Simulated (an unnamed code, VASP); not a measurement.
Cr: VASP beside the unnamed code

```
CELL_PARAMETERS angstrom
2.35895 0.00000 0.00000
-1.17948 2.04291 0.00000
0.00000 0.00000 4.15816
ATOMIC_POSITIONS crystal
Cr 0.33333 0.66667 0.25000
Cr 0.66667 0.33333 0.75000
```

Change from the starting cell: volume scaled by 0.84, LAPW.

Alike in both runs: task single point; functional PBE; k mesh 17 × 17 × 9; occupations fermi-dirac, width 0.1 eV; no spin polarisation.

```csv
,VASP,unnamed code
version,VASP 6.6.1,unnamed code
potentials or method,"VASP PAW PBE potentials, release 64 (Cr_pv), cutoff 520 eV","all-electron LAPW, scalar-relativistic"
```

|  | VASP | unnamed code | unnamed code less VASP |
| --- | --- | --- | --- |
| pressure (GPa) | 58.0 | 58.2 | +0.22 |
| largest component of the traceless stress (GPa) | 0.13 | 0.05 | -0.079 |

The unnamed code ran all-electron here, so the differences hold the error of VASP's frozen core and of both bases.

Caveats: so large a pressure means that the cell lies far from this level's equilibrium, or that cutoff or potentials fall short (VASP); the run has no spin polarisation. Spin polarisation is off, so any magnetic state and its effect on volume and gap are missing.

Run times:

|  | VASP | unnamed code |
| --- | --- | --- |
| wall time | not given | 31 s |
| run on | 1 core | 1 thread |
| processor | Intel Xeon 6975P-C (Granite Rapids) | Arm Neoverse V2 |
| launch command | `mpirun -np 1 vasp_std > vasp.out` | `dft run input.yaml --threads 1 --pin off --max-ram 2048MiB --backend cpu --events-out ev --progress --plain --runs-dir out` |

Each time is that of a single run on a shared host, so it is rough. A time includes anything else that the run computed. The unnamed code was a development build.
